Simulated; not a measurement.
An ordered 8-atom cell of Al3BP4 on the zincblende lattice (P-43m) at its r2SCAN geometry, run in a plane-wave code at 2 levels of theory. Values at 0 K without nuclear motion; spin polarisation is off, and the phase may be a hypothetical one.

The r2SCAN input:
```yaml
crystal:
  lattice:
    - [5.2555315234, 0.0, 0.0]
    - [0.0, 5.2555315234, 0.0]
    - [0.0, 0.0, 5.2555315234]
  atoms:
    - { symbol: B, position: [0.0, 0.0, 0.0] }
    - { symbol: P, position: [0.2268043494, 0.2268043494, 0.2268043494] }
    - { symbol: Al, position: [0.5, 0.5, 0.0] }
    - { symbol: P, position: [0.7731956506, 0.7731956506, 0.2268043494] }
    - { symbol: Al, position: [0.5, 0.0, 0.5] }
    - { symbol: P, position: [0.7731956506, 0.2268043494, 0.7731956506] }
    - { symbol: Al, position: [0.0, 0.5, 0.5] }
    - { symbol: P, position: [0.2268043494, 0.7731956506, 0.7731956506] }
kpoints:
  mp_grid: { grid: [6, 6, 6] }
  band_path:
    path:
      - [0.0, 0.0, 0.0]
      - [0.0, 0.5, 0.0]
      - [0.5, 0.5, 0.0]
      - [0.5, 0.5, 0.5]
      - [0.1, 0.1, 0.0]
    npoints: 1
hamiltonian:
  xc: r2scan
scf:
  occupations: { method: fixed }
  n_extra_bands: 6
output:
  forces: true
  stress: true
  eigenvalues: true
  write_density: true
  write_potential: true
  elf: true
  volumetric_format: npy
```

Main results, then, where recorded, the levels near the gap in eV from the Fermi energy (columns number the bands from 0), one row a point of the path (Γ, X, M, R, M–Γ (0.80)):
```
Crystal: 8 atoms, lattice volume = 145.161 Å³
Symmetry: 24 space group operations
Space group: P-43m (ITA 215)
```
```
Basis set: ecut = 500 eV, 3743 PW (Γ)
k-points: 20 of 216 (time reversal used)
SCF converged after 6 iterations
Free energy (F): -4818.506708 eV
Fermi energy:    5.859195 eV
--- Forces (eV/Å), atoms counted from 1 ---
  atom   1  B       0.00000      0.00000      0.00000
  atom   2  P       0.00104      0.00104      0.00104
  atom   3  Al      0.00000      0.00000      0.00000
  atom   4  P     -0.00104    -0.00104      0.00104
  atom   5  Al      0.00000      0.00000      0.00000
  atom   6  P     -0.00104      0.00104    -0.00104
  atom   7  Al      0.00000      0.00000      0.00000
  atom   8  P       0.00104    -0.00104    -0.00104
--- Stress (GPa, compression-positive) ---
        0.005432       0.000000       0.000000
        0.000000       0.005432       0.000000
        0.000000       0.000000       0.005432
  P = ⅓ Tr σ = 0.0054 GPa (0.054 kbar)
```
```tsv
band_11	band_12	band_13	band_14	band_15	band_16	band_17	band_18
-2.404	-2.404	0.000	0.000	0.000	1.675	1.675	1.675
-3.024	-2.037	-2.037	-1.142	-1.142	2.203	2.684	4.224
-2.881	-1.556	-1.556	-1.073	-0.543	2.897	3.205	4.263
-0.814	-0.814	-0.814	-0.630	-0.630	1.311	3.538	3.538
-2.429	-2.405	-0.559	-0.191	-0.018	1.544	1.950	1.969
```

With r2SCAN the valence top lies at Γ and the conduction bottom at R, 1.31 eV higher; the smallest vertical gap, at M–Γ (0.80 of the way from M), is 1.56 eV.

Problem. Another run on the same cell gave
```
Basis set: ecut = 420 eV, 2897 PW (Γ)
k-points: 10 of 64 (time reversal used)
hybrid outer 1: dexx = +1.291e-2 eV, tail = 9.53e-6 eV
hybrid outer 2: dexx = +4.274e-7 eV, tail = 2.34e-9 eV, Δε = 1.05e-3 eV, ΔF = 1.05e-3 eV/Å
hybrid SCF converged: 2 outer / 12 inner (+4 warm-up)
Free energy (F): -4798.071976 eV
Fermi energy:    5.548209 eV
--- Forces (eV/Å), atoms counted from 1 ---
  atom   1  B       0.00000      0.00000      0.00000
  atom   2  P     -0.05278    -0.05278    -0.05278
  atom   3  Al      0.00000      0.00000      0.00000
  atom   4  P       0.05278      0.05278    -0.05278
  atom   5  Al      0.00000      0.00000      0.00000
  atom   6  P       0.05278    -0.05278      0.05278
  atom   7  Al      0.00000      0.00000      0.00000
  atom   8  P     -0.05278      0.05278      0.05278
--- Stress (GPa, compression-positive) ---
       -0.438699       0.000000       0.000000
        0.000000      -0.438699       0.000000
        0.000000       0.000000      -0.438699
  P = ⅓ Tr σ = -0.4387 GPa (-4.387 kbar)
```
```tsv
band_11	band_12	band_13	band_14	band_15	band_16	band_17	band_18
-2.544	-2.544	0.000	0.000	0.000	2.039	2.039	2.039
-3.246	-2.140	-2.140	-1.198	-1.198	2.658	3.148	4.646
-3.031	-1.626	-1.626	-1.135	-0.578	3.410	3.678	4.731
-0.864	-0.864	-0.864	-0.676	-0.676	1.783	3.915	3.915
-2.567	-2.542	-0.594	-0.199	-0.022	1.964	2.329	2.346
```
Which level of theory and mesh gave it?

Solution. It is HSE06, judged by the exchange loop and the size of the gap (a near hybrid could fit too), on 4×4×4; the blocks that differ from the first input, but for the band path:
```yaml
kpoints:
  mp_grid: { grid: [4, 4, 4] }
hamiltonian:
  xc: hse06
```
The HSE06 gap is indirect, 1.78 eV (Γ to R), below the direct gap of 1.99 eV at M–Γ (0.80 of the way from M). The mean stress, -0.4 GPa, is small, and the program warns that its thresholds are loose for a hybrid's stress.

The hybrids run on coarser meshes, which limits their stresses and small splittings of levels.

Totals of different functionals can't be compared.

Run times: 5 timed runs behind this (inputs of 8 atoms) took 4.8 to 62 s of wall time each (median 8.6 s), on 4 threads of AMD EPYC 7571 or Arm Neoverse V1. Among them: r2SCAN single point, 6.7 s; r2SCAN relaxation, 8.6 s; HSE06 single point, 62 s. Launch command: `dft run input.yaml --threads 4 --pin off --max-ram 6451MiB --backend cpu --events-out ev --progress --plain --runs-dir out`. The times give a sense of scale, and aren't a controlled comparison. The hosts were shared, so the times are rough. The program was a development build.
